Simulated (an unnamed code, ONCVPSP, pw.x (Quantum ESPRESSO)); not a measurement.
Cl (Z = 17): does the ONCV potential hold in the solid?

Cl, optimised norm-conserving Vanderbilt (ONCV), made with ONCVPSP 4.0.1.1 (patched build) (LDA (Perdew-Wang 92), scalar-relativistic). Core [Ne], reference 3s2 3p5. Waves: 3s: rc 1.30 bohr, ncon 4, nbas 7, qcut 4 1/bohr, 1 projector; 3p: rc 1.30 bohr, ncon 4, nbas 7, qcut 6.8 1/bohr, 1 projector; d scattering state at 0.02 Ha: rc 1.30 bohr, ncon 3, nbas 8, qcut 8.5 1/bohr, 2 projectors, debl 2.7 Ha. Local part: polynomial inside 1.10 bohr (lpopt 5, dvloc0 0 Ha). Core correction: Teter function, fcfact 3, rcfact 1.

Atomic tests: cutoffs needed: 57 Ha and 71 Ha (the cutoffs (Ha) at which the residual kinetic energy of the hardest occupied pseudo-wave falls to 1 and 0.1 mHa per electron); ghost test: no bound ghost flagged; GHOST(+) flagged for s at 53.9 eV; largest excitation error: +154 meV (all-electron minus pseudo) for 3s2 3p2, out of 4 test configurations.

Crystal test: bcc Cl in pw.x 7.5, no spin, 14³ k-points, Fermi–Dirac smearing 0.01 Ry, cutoffs 165/660 Ry. The reference is all-electron LAPW (unnamed code) with the same functional, mesh and smearing; V0 and B0 come from Birch–Murnaghan fits to the pressures at five volumes. Errors are pseudo minus all-electron; Δ is the rms difference of the E(V) curves that follow from these fits, minima aligned, over ±6 % about the mean V0. Mesh and smearing are coarse, so the numbers serve the comparison and aren't converged zero-temperature values; the lattice is a test structure that the element need not adopt.

All-electron: a0 = 3.332 Å (V0 = 18.50 Å³/atom), B0 = 53.3 GPa.

Task: How far does the potential miss the all-electron equation of state?

Result: mean pressure error (GPa): -0.27; a0 (Å): 3.327; a0 error (%): -0.17; B0 error (%): +0.7; Δ (meV/atom): 1.1.

```json
{"V (Å³/atom)": "17.704", "P all-electron (GPa)": "2.62", "P pseudo (GPa)": "2.30"}
{"V (Å³/atom)": "18.170", "P all-electron (GPa)": "1.01", "P pseudo (GPa)": "0.72"}
{"V (Å³/atom)": "18.636", "P all-electron (GPa)": "-0.38", "P pseudo (GPa)": "-0.64"}
{"V (Å³/atom)": "19.102", "P all-electron (GPa)": "-1.57", "P pseudo (GPa)": "-1.81"}
{"V (Å³/atom)": "19.568", "P all-electron (GPa)": "-2.59", "P pseudo (GPa)": "-2.82"}
```

Task: At the middle volume, how do free energy and pressure move when the wave cutoff is lowered (ecutrho kept at four times it)?

Result:

```
cutoff (Ry)  shift of F (meV/atom)  shift of P (GPa)
         74                 +157.4             +0.05
         99                 +109.2             -2.03
        132                  +14.6             -0.98
```

The run at the middle volume (104 k-points, 5 iterations) took about 45 s on one core of a shared host (Neoverse-V2, 192 threads, 742 GiB, load 28).
